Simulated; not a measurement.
The cell is NaCl (honeycomb monolayer); cell and atoms were relaxed with r2SCAN. In-plane lattice: a = 4.511 Å, b = 4.511 Å, γ = 120.0°; thickness between the outer nuclei 0.00 Å. Around Na lie 3 Cl at 2.60 Å; around Cl lie 3 Na at 2.60 Å.

```xyz
2
Lattice="4.5107 0.0000 0.0000 -2.2554 3.9064 0.0000 0.0000 0.0000 24.6000" Properties=species:S:1:pos:R:3 pbc="T T F"
Na    0.0000    2.6043    8.1999
Cl    2.2554    1.3021    8.2001
```
The sheet repeats along a and b alone.

3 runs of the program on this cell differ in the functional (and in the settings that go with it). Levels are in eV from each run's valence top; v1 is the last filled band, c1 the first empty one.

Run A, mean stress 0.0 N/m (compression positive):
```
point      v4     v3     v2     v1     c1     c2
    Γ  -13.12  -0.18  -0.17  -0.17   7.05   8.04
    M  -13.02  -0.90  -0.28  -0.02   9.44   9.58
    K  -13.00  -0.69  -0.62   0.00  10.21  10.32
```

Run B, mean stress 0.0 N/m (compression positive):
```
point      v4     v3     v2     v1    c1    c2
    Γ  -12.51  -0.18  -0.18  -0.17  5.92  7.08
    M  -12.42  -0.85  -0.28  -0.02  8.27  8.48
    K  -12.41  -0.65  -0.59   0.00  9.11  9.15
```

Run C, mean stress -0.5 N/m (compression positive):
```
point      v4     v3     v2     v1    c1    c2
    Γ  -11.91  -0.20  -0.20  -0.19  4.97  6.58
    M  -11.81  -0.93  -0.30  -0.02  7.25  7.65
    K  -11.80  -0.73  -0.64   0.00  8.20  8.23
```

Question: Match the runs to LDA, r2SCAN, PBE0.

Answer: A is PBE0, B is r2SCAN, C is LDA. In order of the gap: LDA 4.97, r2SCAN 5.92, PBE0 7.05 eV.

The cell comes from a prototype generator: it can be a known phase or a hypothetical one. Spin polarisation is off.

The program warns that its thresholds are loose for a hybrid's stress.

Wall time of the runs with 2 atoms in the input: LDA single point, 1.9 s on 2 threads; PBE band structure, 3.7 s on 2 threads; r2SCAN single point, 6.7 s on 2 threads; r2SCAN relaxation, 27 s on one NVIDIA H100 GPU, with 2 threads; PBE relaxation, 31 s on one NVIDIA H100 GPU, with 2 threads; PBE0 single point, 62 s on one NVIDIA H100 GPU, with 2 threads. They ran on 2 threads of AMD EPYC 7R13 (Zen 3), plus one NVIDIA H100 GPU for 3 of the runs. This isn't a like-for-like benchmark. The hosts were shared, so the times are rough. The program was a development build.
